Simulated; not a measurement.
**Ga3AsP2 (zincblende [001] superlattice): a band-gap study from PBEsol to G0W0 at the band limit**

The study climbs from cheap functionals to G0W0 on Ga3AsP2 (zincblende [001] superlattice) and then asks what each convergence step is worth.

Program: an electronic-structure code. Level of theory: density functionals, hybrids, G0W0, plane waves, PAW. Results are calculated unless marked as measured.

## Step 1: Set-up

The cell holds 12 atoms: 6 Ga, 2 As and 4 P. Cell: a = 3.900 Å, b = 3.900 Å, c = 16.510 Å, α = 90.0°, β = 90.0°, γ = 90.0°. It derives from GaAs. Regions: GaAs, 4 atoms (2 Ga and 2 As); GaP, 8 atoms (4 Ga and 4 P). The structure's axis is c.

The structure was relaxed with PBEsol. The runs that relaxed it are not among those shown.

## Step 2: PBEsol bands

The cheap functional maps the bands first; the places of the edges decide which points the dearer methods must see.

This step: DFT, PBEsol, plane waves, PAW; PAW set soft_1.

input.yaml

```yaml
crystal:
  lattice:
    - [3.9000961645, 0.0, 0.0]
    - [0.0, 3.9000961645, 0.0]
    - [0.0, 0.0, 16.5097913006]
  atoms:
    - { symbol: Ga, position: [0.0, 0.0, 0.0406770084] }
    - { symbol: As, position: [0.5, 0.0, 0.1281726223] }
    - { symbol: Ga, position: [0.5, 0.5, 0.215535208] }
    - { symbol: As, position: [0.0, 0.5, 0.3028977937] }
    - { symbol: Ga, position: [0.0, 0.0, 0.3903934076] }
    - { symbol: P, position: [0.5, 0.0, 0.4716572027] }
    - { symbol: Ga, position: [0.5, 0.5, 0.5530310174] }
    - { symbol: P, position: [0.0, 0.5, 0.6342792214] }
    - { symbol: Ga, position: [0.0, 0.0, 0.715535208] }
    - { symbol: P, position: [0.5, 0.0, 0.7967911945] }
    - { symbol: Ga, position: [0.5, 0.5, 0.8780393986] }
    - { symbol: P, position: [0.0, 0.5, 0.9594132133] }
kpoints:
  mp_grid: { grid: [6, 6, 2] }
  band_path:
    path:
      - [[0.0, 0.0, 0.0], [0.0, 0.5, 0.0], [0.5, 0.5, 0.0], [0.0, 0.0, 0.0], [0.0, 0.0, 0.5], [0.0, 0.5, 0.5], [0.5, 0.5, 0.5], [0.0, 0.0, 0.5]]
      - [[0.0, 0.5, 0.0], [0.0, 0.5, 0.5]]
      - [[0.5, 0.5, 0.0], [0.5, 0.5, 0.5]]
    npoints: 10
hamiltonian:
  xc: pbesol
  pseudopotentials: { kind: paw, paw: { folder: soft_1 }, xc_functional: pbe }
scf:
  occupations: { method: fermi_dirac, width: 0.02 }
  n_extra_bands: 8
output:
  eigenvalues: true
  write_density: true
  write_potential: true
  elf: true
  volumetric_format: npy
```

Launch:

```console
> dft run input.yaml --threads 2 --pin off --max-ram 73728MiB --backend cuda --events-out ev --progress --plain --runs-dir out --devices 1 --max-vram 13GiB
```

Numbers of over 12 decimals in the logs are rounded to 6 here.

Log:

```text
scf.n_extra_bands = 8 over 64 filled bands (N_el = 128.0): the run solves 72 bands
GPUs: using 1 of 1 available (devices: 1).
Engine: dft, x86_64-unknown-linux-gnu
Pseudopotentials: kind: paw
Pseudopotential: Ga, paw, valence charge 13, recommended cutoff 420 eV (normal), soft_1/Ga.paw
Pseudopotential: As, paw, valence charge 15, recommended cutoff 420 eV (normal), soft_1/As.paw
Pseudopotential: P, paw, valence charge 5, recommended cutoff 420 eV (normal), soft_1/P.paw
Functional definition: PBEsol
  exchange = pbesol_x
  correlation = pbesol_c
device memory: the entry about to start is reckoned to put 4.1 GiB on a device that reports 24.8 GiB free (of which the cap on the GPU budget leaves the run 13.0 GiB)
GPU FFT provider: cuFFT
GPU libraries: cuBLAS 13.8.2, cuFFT 12.4.0, cuSOLVER 12.3.4
Crystal: 12 atoms, lattice volume = 251.126 Å³
Basis set: ecut = 420 eV, 4943 PW (Γ)
Bands: 72, of which v1, the nominal top of the filled ones, is band 64 counted from 1 (63 counted from 0)
Symmetry: 8 space group operations
Space group: P-4m2 (ITA 115), of the structure as read, at distance tolerance 6.3e-5 Å
k-points: 20 of 72
Non-local potential: Ga, projectors of the file, l = 0: 2, l = 1: 2, l = 2: 3, l = 3: 1
Non-local potential: As, projectors of the file, l = 0: 2, l = 1: 2, l = 2: 3, l = 3: 1
Non-local potential: P, projectors of the file, l = 0: 2, l = 1: 2, l = 2: 1
PAW form: soft (Blöchl's): semilocal exchange-correlation on the pseudo side does not see the compensation charge
PAW frozen core: Ga, regenerated for the run's functional, and the local potential with it (the file was generated under x = pbe(κ = 0.804, μ = 0.219515), c = pbe(β = 0.066725))
PAW frozen core: As, regenerated for the run's functional, and the local potential with it (the file was generated under x = pbe(κ = 0.804, μ = 0.219515), c = pbe(β = 0.066725))
PAW frozen core: P, regenerated for the run's functional, and the local potential with it (the file was generated under x = pbe(κ = 0.804, μ = 0.219515), c = pbe(β = 0.066725))
PAW one-centre angular grid: Ga, 590 points (default); XC on 64 Gauss nodes
PAW one-centre angular grid: As, 590 points (default); XC on 64 Gauss nodes
PAW one-centre angular grid: P, 110 points (default); XC on 64 Gauss nodes
Initial density: superposition of atomic densities (chi_scale 0.1, normalization cell, long waves kept (reshape's long-wave potential 0.70 eV rms))
Initial wavefunctions: pseudopotential atomic-orbital guess
GPU buffer pool allocated for 87480 grid points (all kernels)
GPU transforms: local potential and band sums: pruned to the plane-wave sphere, on 25×27×120
Functional: x = pbesol(κ = 0.804, μ = 0.123457), c = pbesol(β = 0.046)
SCF iter   1: F=—  HF=-35051.213273 eV  |F-HF|=—  |Δ(HF+E_count)|=         —  Δρ=4.52e-2  dr2=7.07e0  ethr=3.10e-3  ⟨swp⟩=7.5  Hψ=5911  notcnv=0
preconditioner: auto → Resta (q_TF=auto, 2.438 Å⁻¹)  ε∞=4.4  [insulator: Δε(μ)=0.270 eV  Ē_g=13.176 eV  σ=0.020 eV  W_gap=1.00  n_scr=68 (ndim 8)  ℏωp=24.4 eV  f_vac=0.000  D(μ)=0.01/eV (n_scr^D=0)  ε∞_Penn≈4.4]
SCF iter   2: F=—  HF=-35050.116830 eV  |F-HF|=—  |Δ(HF+E_count)|=    1.10e0  Δρ=2.56e-2  dr2=1.12e0  ethr=3.10e-3  ⟨swp⟩=3.0  Hψ=1939  notcnv=0  defer=51
SCF iter   3: F=—  HF=-35049.899782 eV  |F-HF|=—  |Δ(HF+E_count)|=   2.17e-1  Δρ=7.92e-3  dr2=2.02e-1  ethr=8.77e-4  ⟨swp⟩=2.0  Hψ=1823  notcnv=0  defer=58
SCF iter   4: F=—  HF=-35049.869317 eV  |F-HF|=—  |Δ(HF+E_count)|=   3.05e-2  Δρ=1.88e-3  dr2=1.25e-2  ethr=1.57e-4  ⟨swp⟩=3.5  Hψ=2855  notcnv=0  defer=58
SCF iter   5: F=—  HF=-35049.866874 eV  |F-HF|=—  |Δ(HF+E_count)|=   2.44e-3  Δρ=1.22e-3  dr2=2.95e-3  ethr=9.74e-6  ⟨swp⟩=2.5  Hψ=2888  notcnv=0  defer=60
SCF iter   6: F=—  HF=-35049.867985 eV  |F-HF|=—  |Δ(HF+E_count)|=   1.11e-3  Δρ=3.88e-4  dr2=4.42e-4  ethr=2.31e-6  ⟨swp⟩=2.0  Hψ=2523  notcnv=0  defer=60
SCF iter   7: F=—  HF=-35049.868109 eV  |F-HF|=—  |Δ(HF+E_count)|=   1.23e-4  Δρ=9.89e-5  dr2=2.78e-5  ethr=3.45e-7  ⟨swp⟩=2.0  Hψ=2660  notcnv=0  defer=60
SCF iter   8: F=—  HF=-35049.868493 eV  |F-HF|=—  |Δ(HF+E_count)|=   3.84e-4  Δρ=3.74e-5  dr2=2.17e-6  ethr=2.17e-8  ⟨swp⟩=2.0  Hψ=2702  notcnv=0  defer=60
SCF iter   9: F=—  HF=-35049.868500 eV  |F-HF|=—  |Δ(HF+E_count)|=   7.38e-6  Δρ=1.29e-5  dr2=3.67e-7  ethr=1.70e-9  ⟨swp⟩=2.0  Hψ=2460  notcnv=0  defer=60
SCF iter  10: F=-35049.868501 eV  HF=-35049.868501 eV  |F-HF|=4.44e-8  |Δ(HF+E_count)|=   3.83e-7  Δρ=4.15e-6  dr2=3.43e-8  ethr=7.81e-11  ⟨swp⟩=11.8  Hψ=5782  notcnv=0
SCF 1 converged in 10 iterations: F = -35049.868501 eV  dr2 = 3.43e-8
[...]
device memory: the entry about to start is reckoned to put 3.4 GiB on a device that reports 39.2 GiB free (of which the cap on the GPU budget leaves the run 13.0 GiB)
NSCF: frozen V_eff on 93 k-points
SCF converged after 10 iterations
Free energy (F): -35049.868501 eV
Harris-Foulkes:  -35049.868501 eV  (|F-HF|=4.44e-8)
Internal energy: -35049.868501 eV  (E = F + TS)
E sigma→0 (E₀):  -35049.868501 eV
Fermi energy:    8.007010 eV
--- Per-component energies (eV) ---
  E_band       = -886.994064
  E_kinetic    = 1142.899274
  E_local      = -16314.108311  (includes V_loc(G=0)·N_el)
  E_nonlocal   = -1204.906833
  E_hartree    = 9460.674401
  E_xc         = -806.413142
  E_vxc        = -729.204137  (∫ρ·V_xc dr)
  E_paw        = -17829.306113  (= ΣΔE_a)
  E_vpaw       = -2703.033897  (= ΣTr[D̂ρ^β])
  E_aug_tail   = -0.001268  (compensation charges beyond the density's cutoff)
  E_ewald      = -9506.001628
  E_core_change = 7.295120  (= ΣΔE_core)
  E_smearing   = -0.000000  (= −TS)
  E_closure    = 0.000000  (closes the sum)
  Σ components = -35049.868501   (vs F -35049.868501, Δ=0.00e0)
--- Band table (eV; the first three rows and the last of 20) ---
  k-point 0: bands = [... 60 lower, 6.3495, 7.3256, 7.3820, 7.3820, 8.6350, 8.6786, 8.7300, 8.8966, ... 4 higher]
  k-point 1: bands = [... 60 lower, 6.8515, 6.8515, 7.1777, 7.1777, 8.6448, 8.6562, 9.1562, 9.2735, ... 4 higher]
  k-point 2: bands = [... 60 lower, 6.4318, 6.5189, 6.6406, 7.2838, 8.9911, 9.4071, 9.6017, 9.6766, ... 4 higher]
  k-point 19: bands = [... 60 lower, 4.3681, 4.4156, 4.4676, 4.4676, 9.2452, 9.2452, 9.4115, 9.4115, ... 4 higher]
```

Elapsed: 7.5 s, on 1 × NVIDIA H100 80GB HBM3 (shared by 6 runs) with 2 threads of AMD EPYC 7R13 (Zen 3), shared host; peak memory 1.1 GiB.

This step gave:

| Property | Result |
| --- | --- |
| filled bands | 64 |
| gap | 1.253 eV |
| valence top at | Γ |
| conduction bottom at | Γ |
| least direct gap | 1.253 eV |

The gap is direct, at Γ.

Electronic bands along the path, in eV, zero at the top of the highest nominally filled band:

| point | band 61 | band 62 | band 63 | band 64 | band 65 | band 66 | band 67 | band 68 |
| --- | --- | --- | --- | --- | --- | --- | --- | --- |
| Γ | -1.03 | -0.06 | 0.00 | 0.00 | 1.25 | 1.30 | 1.35 | 1.51 |
| halfway | -0.97 | -0.88 | -0.83 | -0.23 | 1.81 | 1.85 | 1.91 | 2.29 |
| X | -1.43 | -1.42 | -0.84 | -0.82 | 1.85 | 1.85 | 1.92 | 1.92 |
| halfway | -2.06 | -2.06 | -2.00 | -2.00 | 2.35 | 2.36 | 2.54 | 2.57 |
| M | -2.76 | -2.76 | -2.75 | -2.75 | 1.40 | 1.40 | 1.62 | 1.62 |
| halfway | -1.76 | -1.74 | -1.22 | -1.20 | 1.97 | 3.02 | 3.05 | 3.30 |
| Γ | -1.03 | -0.06 | 0.00 | 0.00 | 1.25 | 1.30 | 1.35 | 1.51 |
| halfway | -0.74 | -0.40 | -0.08 | -0.08 | 1.28 | 1.30 | 1.58 | 1.64 |
| Z | -0.53 | -0.53 | -0.20 | -0.20 | 1.26 | 1.27 | 1.77 | 1.89 |
| halfway | -0.94 | -0.90 | -0.68 | -0.30 | 1.88 | 2.00 | 2.06 | 2.14 |
| R | -1.19 | -1.19 | -0.84 | -0.82 | 1.30 | 1.30 | 2.56 | 2.57 |
| halfway | -2.23 | -2.21 | -2.02 | -2.01 | 2.15 | 2.16 | 2.28 | 2.28 |
| A | -3.01 | -2.97 | -2.91 | -2.91 | 1.86 | 1.86 | 2.03 | 2.03 |
| halfway | -1.55 | -1.54 | -1.27 | -1.26 | 2.55 | 2.56 | 2.86 | 2.90 |
| Z | -0.53 | -0.53 | -0.20 | -0.20 | 1.26 | 1.27 | 1.77 | 1.89 |
| jump to X | -1.43 | -1.42 | -0.84 | -0.82 | 1.85 | 1.85 | 1.92 | 1.92 |
| halfway | -1.38 | -1.38 | -0.84 | -0.82 | 1.48 | 1.48 | 2.32 | 2.32 |
| R | -1.19 | -1.19 | -0.84 | -0.82 | 1.30 | 1.30 | 2.56 | 2.57 |
| jump to M | -2.76 | -2.76 | -2.75 | -2.75 | 1.40 | 1.40 | 1.62 | 1.62 |
| halfway | -2.83 | -2.83 | -2.81 | -2.81 | 1.54 | 1.54 | 1.77 | 1.77 |
| A | -3.01 | -2.97 | -2.91 | -2.91 | 1.86 | 1.86 | 2.03 | 2.03 |

Valence density in the ca plane at fractional y = 0.000, with atoms of Ga and As and P within 0.2 Å of it. It is the smooth field of the valence electrons, not physical close to the nuclei.

Values in e/Å³, 6 rows by 16 columns, each cell a mean:
```
 7  1  0  0  0  1  7  0  0  0  0  8  1  0  0  0
 0  1  1  0  0  0  0  1  0  0  0  0  1  0  0  0
 0  5 12  0  0  0  0  0  0  0  0  0  0  0  0  0
 0  3  6  0  0  0  0  1  0  0  0  0  1  0  0  0
 1  1  0  0  0  0  1  0  0  0  0  1  1  0  0  0
14  2  0  0  0  1 15  0  0  0  0 15  1  0  0  0
```
Columns run along c (16.5 Å), rows up along a (3.9 Å). Atoms in or near the plane, at fractional coordinates: Ga at (0.04, 0.00), As at (0.13, 0.50), Ga at (0.39, 0.00), P at (0.47, 0.50), Ga at (0.72, 0.00), P at (0.80, 0.50).

ELF in the ca plane at fractional y = 0.000, with atoms of Ga and As and P within 0.2 Å of it. It is the smooth field of the valence electrons, not physical close to the nuclei.

Ten even steps from '0' (0.01) to '9' (0.90), each cell a mean:
```
10013421000002220002331000012210023310000122
22236764200001222235764200002222247752100012
23478766520000122369987520001123589876310001
13676336641000012699646751000025897367620000
03663014652000002685005862000015871038730000
13674115652000002697215862000015883048730000
23687656631000012589977641000124799777510001
22357765310001222347986310001222369864200012
21124542100001221013542100012210124531000022
10012310000002220102220000012201012210000122
```
Columns run along c (16.5 Å), rows up along a (3.9 Å). Atoms in or near the plane, at fractional coordinates: Ga at (0.04, 0.00), As at (0.13, 0.50), Ga at (0.39, 0.00), P at (0.47, 0.50), Ga at (0.72, 0.00), P at (0.80, 0.50).

## Step 3: PBEsol+SOC

Spin-orbit coupling can split or shift the edges; a non-collinear run measures by how much.

This step: DFT, PBEsol with spin-orbit coupling, plane waves, PAW; PAW set soft_1.

input.yaml, as its differences from that of step 2:

```diff
@@ -22,17 +22,19 @@
     path:
-      - [[0.0, 0.0, 0.0], [0.0, 0.5, 0.0], [0.5, 0.5, 0.0], [0.0, 0.0, 0.0], [0.0, 0.0, 0.5], [0.0, 0.5, 0.5], [0.5, 0.5, 0.5], [0.0, 0.0, 0.5]]
-      - [[0.0, 0.5, 0.0], [0.0, 0.5, 0.5]]
-      - [[0.5, 0.5, 0.0], [0.5, 0.5, 0.5]]
-    npoints: 10
+      - [0.0, 0.0, 0.0]
+      - [0.0, 0.5, 0.0]
+      - [0.5, 0.5, 0.0]
+      - [0.0, 0.0, 0.5]
+      - [0.0, 0.5, 0.5]
+      - [0.5, 0.5, 0.5]
+    npoints: 1
 hamiltonian:
   xc: pbesol
-  pseudopotentials: { kind: paw, paw: { folder: soft_1 }, xc_functional: pbe }
+  pseudopotentials: { kind: paw_fr, paw: { folder: soft_1 }, xc_functional: pbe }
 scf:
   occupations: { method: fermi_dirac, width: 0.02 }
-  n_extra_bands: 8
+  n_extra_bands: 16
+magnetization:
+  noncollinear: true
+  spin_orbit: true
 output:
   eigenvalues: true
-  write_density: true
-  write_potential: true
-  elf: true
-  volumetric_format: npy
```

Log:

```text
[...]
GPUs: using 1 of 1 available (devices: 1).
[...]
non-collinear run that drives no moment, with spin-orbit: no starting moment large enough to seed its density (crystal.atoms[].spin), no starting occupations that ask for one, no magnetisation constraint and no magnetic field, so the semilocal B_xc is pinned to zero
[...]
GPU FFT provider: cuFFT
[...]
k-point 0: bands = [... 124 lower, 7.4052, 7.4052, 7.4522, 7.4522, 8.6356, 8.6356, 8.6782, 8.6782, ... 12 higher]
  k-point 1: bands = [... 124 lower, 7.1112, 7.1112, 7.2504, 7.2504, 8.6445, 8.6445, 8.6557, 8.6557, ... 12 higher]
  k-point 2: bands = [... 124 lower, 6.6349, 6.6461, 7.2874, 7.2925, 8.9902, 8.9912, 9.4062, 9.4063, ... 12 higher]
  k-point 19: bands = [... 124 lower, 4.4669, 4.4669, 4.4852, 4.4852, 9.2324, 9.2324, 9.2570, 9.2570, ... 12 higher]
[key lines of the parts left out:]
SCF converged after 11 iterations
Magnetization: |M| = 0.0000 μB,  M = (+0.0000, +0.0000, +0.0000) μB
Free energy (F): -35050.578890 eV
Fermi energy:    8.035706 eV
```

Elapsed: 7.9 s, on 1 × NVIDIA H100 80GB HBM3 (shared by 6 runs) with 2 threads; peak memory 1.2 GiB.

This step gave:

```
gap                  : 1.183 eV
valence top at       : Γ
conduction bottom at : Γ
least direct gap     : 1.183 eV
```

The gap stands −0.07 eV against PBEsol.

## Step 4: HSE06

The screened hybrid is the usual rung above semilocal functionals: a quarter of exact exchange, cut off beyond a few ångström.

This step: DFT, HSE06, plane waves, PAW; PAW set soft_1.

input.yaml, as its differences from that of step 3:

```diff
@@ -19,3 +19,3 @@
 kpoints:
-  mp_grid: { grid: [6, 6, 2] }
+  mp_grid: { grid: [4, 4, 2] }
   band_path:
@@ -30,10 +30,7 @@
 hamiltonian:
-  xc: pbesol
-  pseudopotentials: { kind: paw_fr, paw: { folder: soft_1 }, xc_functional: pbe }
+  xc: hse06
+  pseudopotentials: { kind: paw, paw: { folder: soft_1 } }
 scf:
-  occupations: { method: fermi_dirac, width: 0.02 }
-  n_extra_bands: 16
-magnetization:
-  noncollinear: true
-  spin_orbit: true
+  occupations: { method: fixed }
+  n_extra_bands: 8
 output:
```

Log:

```text
[...]
GPUs: using 1 of 1 available (devices: 1).
[...]
davidson cushion auto → on  (no smearing: the cushion is to keep the highest requested band from converging to the state above it; pin scf.eigensolver.cushion to override)
[...]
GPU FFT provider: cuFFT
GPU libraries: cuBLAS 13.8.2, cuFFT 12.4.0, cuSOLVER 12.3.4
Crystal: 12 atoms, lattice volume = 251.126 Å³
Basis set: ecut = 420 eV, 4943 PW (Γ)
[...]
E sigma→0 (E₀):  -35445.341836 eV
Fermi energy:    7.069788 eV
[...]
--- Band table (eV; the first three rows and the last of 12) ---
  k-point 0: bands = [... 60 lower, 5.9675, 7.0221, 7.0698, 7.0698, 9.1282, 9.2121, 9.3632, 9.3853, ... 4 higher]
  k-point 1: bands = [... 60 lower, 6.4913, 6.4913, 6.8724, 6.8724, 9.1097, 9.1246, 9.6729, 9.7890, ... 4 higher]
  k-point 2: bands = [... 60 lower, 6.0213, 6.1591, 6.2088, 6.8269, 9.7310, 9.8177, 9.8732, 10.2198, ... 4 higher]
  k-point 11: bands = [... 60 lower, 3.8410, 3.8984, 3.9674, 3.9674, 9.6976, 9.6976, 9.8640, 9.8640, ... 4 higher]
[key lines of the parts left out:]
Free energy (F): -35445.341836 eV
```

The job ended after 56 s (1 × NVIDIA H100 80GB HBM3 (shared by 6 runs) with 2 threads; peak memory 1.9 GiB; 83 s of CPU time).

Numbers from this step:

```
gap                  : 2.040 eV
valence top at       : Γ
conduction bottom at : Z
least direct gap     : 2.058 eV
```

The gap stands +0.79 eV against PBEsol, and the conduction bottom moves to (0.000, 0.000, 0.500).

## Step 5: G0W0, 4×4×2 mesh, 265 empty bands, screening to 60 eV, PAW set soft_1 files

Now the one-shot GW correction: screening in the RPA, then the self-energy of the levels asked for. This step takes PAW set soft_1 files.

This step: G0W0 on PBEsol, plane waves, PAW; PAW set soft_1.

input.yaml, as its differences from that of step 4:

```diff
@@ -20,18 +20,12 @@
   mp_grid: { grid: [4, 4, 2] }
-  band_path:
-    path:
-      - [0.0, 0.0, 0.0]
-      - [0.0, 0.5, 0.0]
-      - [0.5, 0.5, 0.0]
-      - [0.0, 0.0, 0.5]
-      - [0.0, 0.5, 0.5]
-      - [0.5, 0.5, 0.5]
-    npoints: 1
 hamiltonian:
-  xc: hse06
-  pseudopotentials: { kind: paw, paw: { folder: soft_1 } }
+  xc: pbesol
+  pseudopotentials: { kind: paw, paw: { folder: soft_1 }, xc_functional: pbe }
 scf:
   occupations: { method: fixed }
-  n_extra_bands: 8
-output:
-  eigenvalues: true
+gw:
+  n_empty_bands: 265
+  ecut_chi: 60
+  qp_bands: [v4, c4]
+  qp_kpoints: band_edges
+  screening: { model: contour_deformation }
```

Log:

```text
GPUs: using 1 of 1 available (devices: 1).
[...]
GPU FFT provider: cuFFT
GPU libraries: cuBLAS 13.8.2, cuFFT 12.4.0, cuSOLVER 12.3.4
Crystal: 12 atoms, lattice volume = 251.126 Å³
Basis set: ecut = 420 eV, 4943 PW (Γ)
Bands: 77, of which v1, the nominal top of the filled ones, is band 64 counted from 1 (63 counted from 0)
Symmetry: 8 space group operations
[...]
k-points: 12 of 32
[...]
0    68      8.9017    -7.3421    -3.7098   -11.4150  0.7847     9.2666     9.2647  root
[...]
11    65      9.2506    -7.2471    -3.6374   -11.1655  0.7870     9.5327     9.5316  root
    11    66      9.2506    -7.2471    -3.6374   -11.1655  0.7870     9.5327     9.5316  root
    11    67      9.4163    -7.1547    -3.6741   -11.0877  0.7868     9.6763     9.6753  root
    11    68      9.4163    -7.1547    -3.6741   -11.0877  0.7868     9.6763     9.6753  root
[key lines of the parts left out:]
SCF converged after 11 iterations
Free energy (F): -35049.594392 eV
Fermi energy:    7.397879 eV
```

Run time: 22 s. Hardware: 1 × NVIDIA H100 80GB HBM3 (shared by 6 runs) with 2 threads; peak memory 1.6 GiB.

This step gave:

```yaml
bands_summed: 329
rpa_eps_infinity_on_this_mesh_eigenvalues: 12.80, 16.87, 16.87
plane_waves_in_the_screening_matrix: 289
g0w0_gap_on_the_mesh: 1.709 eV
k_of_the_valence_top: 0, 0, 0
k_of_the_conduction_bottom: 0, 0, -0.5
starting_gap_on_the_mesh: 1.246 eV
least_direct_g0w0_gap_on_the_computed_points: 1.713 eV
```

The gap on the mesh goes from 1.25 eV to 1.71 eV, a correction of +0.46 eV. Between the two edge states, bare exchange in place of the xc potential would open the gap by 5.63 eV, and correlation takes back 5.19 eV.

(Continued in part 2 of 2.)

[Paths, hosts, dates, memory and timing lines, banners, echoed tables and standing remarks are left out of the program output.]

[Logs are printed without paths, hosts, clocks, repeated set-up lines and the standing remarks that a program may print on its own settings, such as how far it seeks lower states.]

[Runs of the session that timed out or met a known fault of the program may be left out.]

[Cells called generated may have been cut or substituted from an entry of the Crystallography Open Database or the Materials Project.]

[Hosts, paths, dates, database ids (printed as entryN), source tags and the programs' standing remarks are cut or masked in the printed files.]
